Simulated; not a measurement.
# ¹¹⁹Sn Mössbauer parameters in Li2SnH10O8

Cell: a refined structure from the COD, ions relaxed with PBE at fixed cell.

```cif
data_structure
_symmetry_space_group_name_H-M 'P 1'
_symmetry_Int_Tables_number 1
_cell_length_a 6.1028
_cell_length_b 10.4708
_cell_length_c 6.0003
_cell_angle_alpha 90.000
_cell_angle_beta 118.249
_cell_angle_gamma 90.000
_cell_volume 337.76
loop_
_atom_site_label
_atom_site_type_symbol
_atom_site_fract_x
_atom_site_fract_y
_atom_site_fract_z
_atom_site_occupancy
Li1 Li 0.82609 0.56492 0.15631 1
Li2 Li 0.17391 0.06492 0.34369 1
Li3 Li 0.17391 0.43508 0.84369 1
Li4 Li 0.82609 0.93508 0.65631 1
Sn5 Sn 0.50000 0.50000 0.50000 1
Sn6 Sn 0.50000 0.00000 0.00000 1
H7 H 0.43074 0.62329 0.10956 1
H8 H 0.56926 0.12329 0.39044 1
H9 H 0.56926 0.37671 0.89044 1
H10 H 0.43074 0.87671 0.60956 1
H11 H 0.34688 0.29143 0.21240 1
H12 H 0.65312 0.79143 0.28760 1
H13 H 0.65312 0.70857 0.78760 1
H14 H 0.34688 0.20857 0.71240 1
H15 H 0.19753 0.69599 0.36979 1
H16 H 0.80247 0.19599 0.13021 1
H17 H 0.80247 0.30401 0.63021 1
H18 H 0.19753 0.80401 0.86979 1
H19 H 0.85651 0.37461 0.34904 1
H20 H 0.14349 0.87461 0.15096 1
H21 H 0.14349 0.62539 0.65096 1
H22 H 0.85651 0.12539 0.84904 1
H23 H 0.02223 0.36811 0.19530 1
H24 H 0.97777 0.86811 0.30470 1
H25 H 0.97777 0.63189 0.80470 1
H26 H 0.02223 0.13189 0.69530 1
O27 O 0.58736 0.61678 0.27080 1
O28 O 0.41264 0.11678 0.22920 1
O29 O 0.41264 0.38322 0.72920 1
O30 O 0.58736 0.88322 0.77080 1
O31 O 0.28376 0.38028 0.19053 1
O32 O 0.71624 0.88028 0.30947 1
O33 O 0.71624 0.61972 0.80947 1
O34 O 0.28376 0.11972 0.69053 1
O35 O 0.17306 0.60556 0.39974 1
O36 O 0.82694 0.10556 0.10026 1
O37 O 0.82694 0.39444 0.60026 1
O38 O 0.17306 0.89444 0.89974 1
O39 O 0.84790 0.36972 0.17641 1
O40 O 0.15210 0.86972 0.32359 1
O41 O 0.15210 0.63028 0.82359 1
O42 O 0.84790 0.13028 0.67641 1
```

Atom numbers follow the list; atoms alike are taken as one site, whose name carries the number of the first.

Level of theory: DFT, r2SCAN, plane waves and PAW, scalar-relativistic, 500 eV cutoff, Γ-centred 4×2×4 k-points, Fermi–Dirac smearing 0.02 eV.

Isomer shifts (against SnO₂) follow from the electron density at the nucleus, δ = α(ρ − ρ₀), with α = 0.093 mm s⁻¹ a₀³ and ρ₀ = 183072.84 a₀⁻³ from a line fitted to 8 measured compounds at this level of theory (rms miss 0.14 mm/s). ΔE_Q = ½eQV_zz(1 + η²/3)^½ with Q = -0.132 b for the 23.9 keV state.

Question: Give the isomer shift and quadrupole splitting of each Sn site.

Answer: 

```
site  atoms         first shell  ρ − ρ₀ (a₀⁻³)  δ (mm/s)  ΔE_Q (mm/s)     η
  Sn   5, 6  6 O at 2.09–2.11 Å            0.9      0.08         0.34  0.83
```

The shift of Sn is typical of Sn(IV) in an ionic setting.

The largest force is 0.5 eV/Å, so the atoms aren't at the calculated equilibrium and relaxing them would move these values. Without spin–orbit coupling (the program notes it for Sn) the gradients can shift by some per cent, and by up to a factor of two, as the program warns. With these PAW files V_zz is typically within 2 to 3 % of all-electron values, but misses above 10 % occur on Sn.

Run time: the run behind this (42 atoms in its input) took 78 s of wall time on one thread of Intel Xeon 6975P-C (Granite Rapids). The command was `dft run input.yaml --threads 1 --pin off --max-ram 3072MiB --backend cpu --events-out ev --progress --plain --runs-dir out`. The host was shared, so the time is rough. The program was a development build.
